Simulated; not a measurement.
**H-SiSi-Cl chair bilayer (AB) in a perpendicular field**

Wanted: the out-of-plane response of the H-SiSi-Cl chair bilayer (AB). A positive field points along +c.

Main program and level: unnamed code; plane-wave DFT, PBE-D3(BJ), built-in PAW.

## Step 1: Set-up

The cell holds 8 atoms: 2 Cl, 4 Si and 2 H. Cell: a = 3.663 Å, b = 3.663 Å, c = 29.280 Å, α = 90.0°, β = 90.0°, γ = 120.0°. Regions: layer 1: H-SiSi-Cl chair, 4 atoms (1 Cl, 2 Si and 1 H); layer 2: H-SiSi-Cl chair, 4 atoms (1 Cl, 2 Si and 1 H). Vacuum lies along c.

## Step 2: Relaxation

The starting cell is a guess, so the in-plane lattice and the atoms are relaxed first, with the slab cut off from its images along the normal. The program lengthens the vector along the normal by itself, so c and the volume that it reports differ from the typed ones.

File input.yaml:

```yaml
crystal:
  lattice:
    - [3.663, 0.0, 0.0]
    - [-1.8315, 3.1722510541, 0.0]
    - [0.0, 0.0, 29.28]
  atoms:
    - { symbol: Cl, position: [0.6666666667, 0.3333333333, 0.3073770492] }
    - { symbol: Si, position: [0.6666666667, 0.3333333333, 0.3801229508] }
    - { symbol: Si, position: [0.3333333333, 0.6666666667, 0.4053961749] }
    - { symbol: H, position: [0.3333333333, 0.6666666667, 0.4538934426] }
    - { symbol: Cl, position: [0.0, 0.0, 0.5461065574] }
    - { symbol: Si, position: [0.0, 0.0, 0.618852459] }
    - { symbol: Si, position: [0.6666666667, 0.3333333333, 0.6441256831] }
    - { symbol: H, position: [0.6666666667, 0.3333333333, 0.6926229508] }
  periodic: [true, true, false]
kpoints:
  mp_grid: { grid: [12, 12, 1] }
hamiltonian:
  xc: pbe
  dispersion: d3bj
scf:
  occupations: { method: fermi_dirac, width: 0.05 }
  convergence: { dr2_threshold: 1.0e-09 }
relax:
  f_tol: 0.004
  max_steps: 90
  cell: {}
output:
  write_potential: true
  write_density: true
  volumetric_format: npy
```

The run is started by

```
> dft run input.yaml --threads 2 --pin off --max-ram 3072MiB --backend cpu --events-out ev --progress --plain --runs-dir out
```

Numbers of over 12 decimals in the logs are rounded to 6 here.

What it wrote:

```text
Warning: crystal.periodic: the lattice vector that does not repeat stood 0.000° off the slab's normal, 29.280 Å along it as the deck builds it. The run solves the slab on a vector along the normal, 46.360 Å long, with every atom where it was (on the deck's vector they left 18.00 Å outside them, and the widest stretch free of ions among them is 2.70 Å). A fractional position that the run reports is one of the run's ce [...]
Warning: relax.cell: scf.convergence.dr2_threshold = 1e-9 eV is looser than the 1.76663463189e-10 eV advised for a relaxation that steers and ends on the stress (1e-10 eV for each atom of the cell: 8, times the square of relax.cell.stress_2d_tol = 0.05 N/m over 21.3 Å (the atoms' height at the walk's start and 5 Å past either face), 2.350e-2 GPa, over a crystal's default 0.05). What an SCF threshold leaves in a stress goes as its square root, and in the free energy as the threshold itself, and one threshold admits the most on a small cell: [figures from the program's tests cut] Set scf.convergence.dr2_threshold to 1.76663463189e-10 eV or tighter. [rest of the remark cut]
crystal.periodic: the lattice vector that does not repeat stood 0.000° off the slab's normal, 29.280 Å along it as the deck builds it. The run solves the slab on a vector along the normal, 46.360 Å long, with every atom where it was (on the deck's vector they left 18.00 Å outside them, and the widest stretch free of ions among them is 2.70 Å). A fractional position that the run reports is one of the run's cell, which [...]
Engine: dft, aarch64-unknown-linux-gnu
Pseudopotentials: kind: paw
Pseudopotential: Cl, paw, valence charge 7, recommended cutoff 420 eV (normal), Cl.paw
Pseudopotential: Si, paw, valence charge 4, recommended cutoff 420 eV (normal), Si.paw
Pseudopotential: H, paw, valence charge 1, recommended cutoff 420 eV (normal), H.paw
Functional definition: PBE
  parameter kappa = 0.804
  parameter beta = 0.066725
  exchange = pbe_x(kappa = kappa, mu = beta*pi^2/3)
  correlation = pbe_c(beta = beta)
Crystal: 8 atoms, lattice volume = 538.701 Å³
Basis set: ecut = 420 eV, 10451 PW (Γ), exchange–correlation on 50×50×640 points (8 copies of the dense FFT grid, shifted against one another)
Bands: 24, of which v1, the nominal top of the filled ones, is band 16 counted from 1 (15 counted from 0)
Symmetry: 6 space group operations
Space group: P3m1 (ITA 156), of the structure as read, at distance tolerance 8.1e-5 Å
k-points: 19 of 144 (time reversal used)
Non-local potential: Cl, projectors of the file, l = 0: 2, l = 1: 2, l = 2: 2
Non-local potential: Si, projectors of the file, l = 0: 2, l = 1: 2, l = 2: 2
Non-local potential: H, projectors of the file, l = 0: 2, l = 1: 1
PAW form: soft (Blöchl's): semilocal exchange-correlation on the pseudo side does not see the compensation charge
PAW one-centre angular grid: Cl, 110 points (default); XC on 64 Gauss nodes
PAW one-centre angular grid: Si, 110 points (default); XC on 64 Gauss nodes
PAW one-centre angular grid: H, 110 points (default); XC on 64 Gauss nodes
Initial density: superposition of atomic densities (neutral atoms: chi_scale 0, normalization atom), corrected by the library's trained network
Initial wavefunctions: pseudopotential atomic-orbital guess
Functional: x = pbe(κ = 0.804, μ = 0.219515), c = pbe(β = 0.066725)
SCF iter   1: F=—  HF=-4737.016060 eV  |F-HF|=—  |Δ(HF+E_count)|=         —  Δρ=1.71e-3  dr2=5.42e-2  ethr=1.77e-3  ⟨swp⟩=13.8  Hψ=4124  notcnv=0  defer=13
preconditioner: auto → Resta (q_TF=auto, 1.704 Å⁻¹)  ε∞=1.9  [insulator: Δε(μ)=0.699 eV  Ē_g=9.635 eV  σ=0.050 eV  W_gap=1.00  n_scr=24 (ndim 8)  ℏωp=9.0 eV  f_vac=0.693  D(μ)=0.00/eV (n_scr^D=0)  ε∞_Penn≈1.9  vacuum switching on, ρ_ref=6.7e-3 e/Å³]
SCF iter   2: F=—  HF=-4737.006537 eV  |F-HF|=—  |Δ(HF+E_count)|=   9.52e-3  Δρ=8.00e-4  dr2=1.97e-2  ethr=1.69e-4  ⟨swp⟩=4.9  Hψ=1154  notcnv=0  defer=42
SCF iter   3: F=—  HF=-4737.003737 eV  |F-HF|=—  |Δ(HF+E_count)|=   2.80e-3  Δρ=5.31e-4  dr2=4.10e-3  ethr=6.15e-5  ⟨swp⟩=3.2  Hψ=726  notcnv=0  defer=42
SCF iter   4: F=—  HF=-4737.003219 eV  |F-HF|=—  |Δ(HF+E_count)|=   5.17e-4  Δρ=2.18e-4  dr2=6.17e-4  ethr=1.28e-5  ⟨swp⟩=2.4  Hψ=893  notcnv=0  defer=39
SCF iter   5: F=—  HF=-4737.003205 eV  |F-HF|=—  |Δ(HF+E_count)|=   1.46e-5  Δρ=6.73e-5  dr2=5.91e-5  ethr=1.93e-6  ⟨swp⟩=2.9  Hψ=858  notcnv=0  defer=39
SCF iter   6: F=—  HF=-4737.003261 eV  |F-HF|=—  |Δ(HF+E_count)|=   5.63e-5  Δρ=2.24e-5  dr2=2.00e-5  ethr=1.85e-7  ⟨swp⟩=2.7  Hψ=774  notcnv=0  defer=39
SCF iter   7: F=—  HF=-4737.003259 eV  |F-HF|=—  |Δ(HF+E_count)|=   1.98e-6  Δρ=8.24e-6  dr2=7.65e-7  ethr=6.25e-8  ⟨swp⟩=2.3  Hψ=657  notcnv=0  defer=39
SCF iter   8: F=—  HF=-4737.003316 eV  |F-HF|=—  |Δ(HF+E_count)|=   5.67e-5  Δρ=3.01e-6  dr2=1.77e-7  ethr=2.39e-9  ⟨swp⟩=3.2  Hψ=897  notcnv=0  defer=40
SCF iter   9: F=—  HF=-4737.003316 eV  |F-HF|=—  |Δ(HF+E_count)|=   2.68e-8  Δρ=1.44e-6  dr2=3.93e-8  ethr=5.53e-10  ⟨swp⟩=2.7  Hψ=641  notcnv=0  defer=40
SCF iter  10: F=—  HF=-4737.003316 eV  |F-HF|=—  |Δ(HF+E_count)|=   1.02e-8  Δρ=5.01e-7  dr2=2.31e-9  ethr=1.23e-10  ⟨swp⟩=2.6  Hψ=724  notcnv=0  defer=40
SCF iter  11: F=-4737.003316 eV  HF=-4737.003316 eV  |F-HF|=2.19e-10  |Δ(HF+E_count)|=   3.01e-9  Δρ=1.51e-7  dr2=1.43e-10  ethr=3.13e-12  ⟨swp⟩=11.4  Hψ=3446  notcnv=0
SCF 1 converged in 11 iterations: F = -4737.003316 eV  dr2 = 1.43e-10
  greatest PAW one-centre occupation: 0.910 electrons in one spin orbital (limit 2), on the Cl atom at site 4 (counted from 0), in its partial waves of l = 0
relax step   1: F+E_penalty+E_count = -4737.00331592 eV  Δ(F+E_penalty+E_count) = +0.000e0 eV  max|allowed force component| = 1.818e0 eV/Å  Δτ_max = 0.0000 Å  P = +12.553 N/m  Ω = 538.701 Å³  fix = [c, alpha, beta]  reactions: c +0.000 N/m  (11 SCF iters, accepted)
Crystal: 8 atoms, lattice volume = 580.407 Å³
Basis set: ecut = 420 eV, 11363 PW (Γ), exchange–correlation on 50×50×640 points (8 copies of the dense FFT grid, shifted against one another)
Initial density: handed on by an earlier stage of this run
Initial wavefunctions: those handed on with the density
iter 1 solved again at ethr=1.74e-3 eV; its pass at ethr=3.10e-3 eV (dr2=5.55e-1 eV) is discarded
SCF iter   1: F=—  HF=-4737.689338 eV  |F-HF|=—  |Δ(HF+E_count)|=         —  Δρ=1.09e-2  dr2=5.70e-1  ethr=1.74e-3  ⟨swp⟩=1.6  Hψ=3956  notcnv=0
preconditioner: auto → LDOS  [insulator: Δε(μ)=0.323 eV  Ē_g=9.012 eV  σ=0.050 eV  W_gap=0.92  n_scr=24 (ndim 8)  ℏωp=8.4 eV  f_vac=0.709  D(μ)=0.08/eV (n_scr^D=2)  ε∞_Penn≈1.9  β→1.0]
[...]
relax step   6: F+E_penalty+E_count = -4737.68368123 eV  Δ(F+E_penalty+E_count) = -2.925e-7 eV  max|allowed force component| = 2.169e-3 eV/Å  Δτ_max = 0.0023 Å  P = +0.002 N/m  Ω = 602.830 Å³  energy of the carried Pulay correction = -4.494e-3 eV  fix = [c, alpha, beta]  reactions: c +0.000 N/m  (6 SCF iters, accepted)
[...]
relax step   7: F+E_penalty+E_count = -4737.69147025 eV  Δ(F+E_penalty+E_count) = -7.789e-3 eV  max|allowed force component| = 2.732e-3 eV/Å  Δτ_max = 0.0000 Å  P = +0.088 N/m  Ω = 602.830 Å³  fix = [c, alpha, beta]  reactions: c +0.000 N/m  stress off target by 8.76e-2 N/m on what of the cell is left free  SCF on the basis re-selected at this cell (its energy is not comparable with the rows above)  (9 SCF iters)
[...]
relax step   8: F+E_penalty+E_count = -4737.69147309 eV  Δ(F+E_penalty+E_count) = -2.842e-6 eV  max|allowed force component| = 1.889e-3 eV/Å  Δτ_max = 0.0017 Å  P = +0.008 N/m  Ω = 603.516 Å³  energy of the carried Pulay correction = -4.268e-5 eV  fix = [c, alpha, beta]  reactions: c +0.000 N/m  (7 SCF iters, accepted)
iter 1 solved again at ethr=9.91e-7 eV; its pass at ethr=3.10e-3 eV (dr2=3.17e-4 eV) is discarded
SCF iter   1: F=—  HF=-4737.691343 eV  |F-HF|=—  |Δ(HF+E_count)|=         —  Δρ=6.04e-6  dr2=3.68e-8  ethr=9.91e-7  ⟨swp⟩=5.1  Hψ=5804  notcnv=0
eigensolver tolerance schedule: the retry pair's looser diagonalisation over-reported the residual by 8610.34 of it (diagonalisation noise at an unbounded share of the residual, at the tolerance the schedule requests for it); recorded, not acted on — ethr = c·dr2/N_el stays at c = 1.0e-1
preconditioner: auto → Resta (q_TF=auto, 1.672 Å⁻¹)  ε∞=1.9  [insulator: Δε(μ)=0.674 eV  Ē_g=8.301 eV  σ=0.050 eV  W_gap=1.00  n_scr=24 (ndim 8)  ℏωp=8.0 eV  f_vac=0.706  D(μ)=0.00/eV (n_scr^D=0)  ε∞_Penn≈1.9  vacuum switching on, ρ_ref=5.0e-3 e/Å³]
SCF iter   2: F=—  HF=-4737.691473 eV  |F-HF|=—  |Δ(HF+E_count)|=   1.31e-4  Δρ=3.22e-6  dr2=3.37e-8  ethr=1.15e-10  ⟨swp⟩=5.4  Hψ=1604  notcnv=0
SCF iter   3: F=—  HF=-4737.691480 eV  |F-HF|=—  |Δ(HF+E_count)|=   7.05e-6  Δρ=2.59e-6  dr2=7.23e-9  ethr=1.05e-10  ⟨swp⟩=1.6  Hψ=524  notcnv=0
SCF iter   4: F=—  HF=-4737.691506 eV  |F-HF|=—  |Δ(HF+E_count)|=   2.56e-5  Δρ=9.56e-7  dr2=1.32e-9  ethr=2.26e-11  ⟨swp⟩=2.5  Hψ=801  notcnv=0
iter 5 met the thresholds in force, and the SCF goes on: an eigenvalue changes by 17.77 meV, over its tolerance of 1.08 meV (output.eigenvalues, Limitations)
SCF iter   5: F=-4737.691515 eV  HF=-4737.691514 eV  |F-HF|=9.99e-7  |Δ(HF+E_count)|=   7.61e-6  Δρ=2.04e-7  dr2=2.31e-10  ethr=3.13e-12  ⟨swp⟩=18.7  Hψ=4363  notcnv=0
iter 6 met the thresholds in force, and the SCF goes on: an eigenvalue changes by 3.17 meV, over its tolerance of 1.01 meV (output.eigenvalues, Limitations)
SCF iter   6: F=-4737.691515 eV  HF=-4737.691514 eV  |F-HF|=1.01e-7  |Δ(HF+E_count)|=   8.98e-7  Δρ=4.33e-8  dr2=1.01e-11  ethr=1.00e-12  ⟨swp⟩=10.1  Hψ=2950  notcnv=0
Mixer restart at iter 6: flushing history
SCF iter   7: F=-4737.691515 eV  HF=-4737.691515 eV  |F-HF|=1.37e-10  |Δ(HF+E_count)|=   1.01e-7  Δρ=5.07e-8  dr2=1.28e-10  ethr=1.00e-12  ⟨swp⟩=8.6  Hψ=2836  notcnv=0
SCF 9 converged in 7 iterations: F = -4737.691515 eV  dr2 = 1.28e-10
relax step   9: F+E_penalty+E_count = -4737.69151456 eV  Δ(F+E_penalty+E_count) = -4.147e-5 eV  max|allowed force component| = 1.901e-3 eV/Å  Δτ_max = 0.0000 Å  P = +0.008 N/m  Ω = 603.516 Å³  fix = [c, alpha, beta]  reactions: c +0.000 N/m  stress off target by 8.07e-3 N/m on what of the cell is left free  SCF on the basis re-selected at this cell (its energy is not comparable with the rows above)  (7 SCF iters)
basis re-selected at this cell: Δ(F+E_penalty+E_count) = -4.147e-5 eV, ΔP = +0.000 N/m vs the last step (what re-selecting the basis moved, of the pressure what is left beyond the Pulay correction that the steps carried, after the strain that the cell walked since its last selection, with what the two solves' SCF thresholds leave and, on support functions, any second-order correction that the steps lacked; it is no m [...]
WARN: The output density's exchange-correlation potential varies sharply where the density is thin. Do not read a vacuum level from v_tot or v_xc, or from such a field of the output density. On a cell that repeats whose density bears no net charge and no dipole along the vacuum's axis use v_es (v_loc + v_h of the components); under efield.dipole_correction with no amplitude use v_es + v_field, which holds any externa [...]
SCF converged after 7 iterations
an eigenvalue changed by more than its tolerance at an iteration that met the thresholds in force, so the SCF went on 2 times, its first undamped step at iteration 6: the last check found none over its tolerance
Free energy (F): -4737.691515 eV
Harris-Foulkes:  -4737.691515 eV  (|F-HF|=1.37e-10)
Internal energy: -4737.691464 eV  (E = F + TS)
E sigma→0 (E₀):  -4737.691489 eV
Entropy (-TS):   -0.000051 eV (-0.006 meV/atom)
Fermi energy:    -4.532775 eV
--- Per-component energies (eV) ---
  E_band       = -353.119407
  E_kinetic    = 510.472541
  E_local      = -54118.624846  (includes V_loc(G=0)·N_el)
  E_nonlocal   = 163.569256
  E_hartree    = 26774.352675
  E_xc         = -451.737837
  E_vxc        = -452.367594  (∫ρ·V_xc dr)
  E_paw        = -3370.726265  (= ΣΔE_a)
  E_vpaw       = -4.873219  (= ΣTr[D̂ρ^β])
  E_aug_tail   = -0.002243  (compensation charges beyond the density's cutoff)
  E_ewald      = 25756.204554
  E_disp       = -1.199298  (pairwise vdW)
  E_smearing   = -0.000051  (= −TS)
  E_closure    = 0.000000  (closes the sum)
  Σ components = -4737.691515   (vs F -4737.691515, Δ=0.00e0)
--- Forces (eV/Å), atoms counted from 1 ---
  atom   1  Cl     0.00000000    -0.00000000     0.00000044
  atom   2  Si     0.00000000     0.00000000    -0.00013819
  atom   3  Si     0.00000000    -0.00000000     0.00182616
  atom   4  H     -0.00000000    -0.00000000    -0.00178966
  atom   5  Cl     0.00000000    -0.00000000     0.00042842
  atom   6  Si     0.00000000     0.00000000    -0.00050580
  atom   7  Si     0.00000000    -0.00000000     0.00190137
  atom   8  H     -0.00000000    -0.00000000    -0.00172266
  max |Σ_I F_I| component: 7.75e-8 eV/Å
--- 2D stress c σ (N/m, compression-positive) ---
        0.008066      -0.000000      -0.000000
       -0.000000       0.008066      -0.000000
       -0.000000      -0.000000       0.000000
  P = ½ c Tr σ = 0.0081 N/m
--- Band table (eV; the first three rows and the last of 19) ---
  k-point 0: bands = [... 12 lower, -6.0553, -6.0553, -4.8491, -4.8491, -4.1752, -2.9831, -2.3382, -2.3382, ... 4 higher]
  k-point 1: bands = [... 12 lower, -6.5902, -6.1826, -5.3828, -4.9759, -3.8023, -2.6105, -2.4462, -2.0564, ... 4 higher]
  k-point 2: bands = [... 12 lower, -7.3312, -6.4651, -6.2106, -5.2569, -3.5640, -2.5376, -2.3672, -1.4571, ... 4 higher]
  k-point 18: bands = [... 12 lower, -8.3114, -8.2723, -7.1788, -7.0242, -2.5571, -1.6940, -1.3825, -0.8463, ... 4 higher]
  the weakly bound empty levels are not read free of the cell's end (no_gap_told)
--- Relaxed structure (7 steps of the walk, 7 accepted, 2 SCFs on fresh bases) ---
  F+E_penalty+E_count = -4737.69151456 eV   max|allowed force component| = 1.901e-3 eV/Å   (the final SCF, on the basis selected at the relaxed cell)
  cell:  # Å, volume = 603.5159 Å³
    - [3.877103, 0.0, 0]
    - [-1.938551, 3.357670, 0]
    - [0, 0, 46.360000]
  atoms:
    - { symbol: Cl, position: [0.666667, 0.333333, 0.200531] }
    - { symbol: Si, position: [0.666667, 0.333333, 0.245207] }
    - { symbol: Si, position: [0.333333, 0.666667, 0.260945] }
    - { symbol: H, position: [0.333333, 0.666667, 0.293333] }
    - { symbol: Cl, position: [-1.156482317371724e-17, 2.775557561562892e-17, 0.339739] }
    - { symbol: Si, position: [-1.1564823173717243e-17, 2.775557561562892e-17, 0.384408] }
    - { symbol: Si, position: [0.666667, 0.333333, 0.400169] }
    - { symbol: H, position: [0.666667, 0.333333, 0.432614] }
```

Wall time 5.4 min (2 threads of Arm Neoverse N1, shared host); peak memory 0.76 GiB.

Relaxation path:

```tsv
step	energy less that of the first step (eV)	largest force component (eV/Å)	volume (Å³)
1	0.0000	1.8180	538.70
2	-0.5949	0.5767	580.41
3	-0.6746	0.1683	596.35
4	-0.6797	0.0892	603.46
5	-0.6804	0.0108	602.72
6	-0.6804	0.0022	602.83
7*	-0.6882	0.0027	602.83
8	-0.6882	0.0019	603.52
9*	-0.6882	0.0019	603.52
```

Relaxation steps marked * repeat the geometry before them on a plane-wave basis chosen anew for their cell, so energy and pressure can jump there.

The run keeps the 6 symmetry operations that it works with, so distortions that break them were not tested.

```tsv
cell as run	before	after	change
a (Å)	3.663	3.877	+5.8 %
b (Å)	3.663	3.877	+5.8 %
```

The atoms that moved most (Å, along periodic axes as changes of fractional coordinates times the final cell, across vacuum about the mean position):

```tsv
atom	dx	dy	dz	length
H4	0.000	0.000	0.309	0.309
Si7	0.000	0.000	-0.308	0.308
Si6	0.000	0.000	-0.299	0.299
Cl1	0.000	0.000	0.297	0.297
Cl5	0.000	0.000	-0.240	0.240
Si2	0.000	0.000	0.238	0.238
Si3	0.000	0.000	0.227	0.227
H8	0.000	0.000	-0.224	0.224
```

The lattice constant a goes from 3.663 to 3.877 Å.

[end of part 1 of 3]

[Logs are printed without paths, hosts, clocks, repeated set-up lines and the standing remarks that a program may print on its own settings, such as how far it seeks lower states.]

[Hosts, paths, dates, database ids (printed as entryN), source tags and the programs' standing remarks are cut or masked in the printed files.]

[Maps of the electrostatic potential energy from the program leave out the sawtooth potential of an applied field or a dipole correction, so their vacuum need not be flat; planar profiles and work functions include it.]
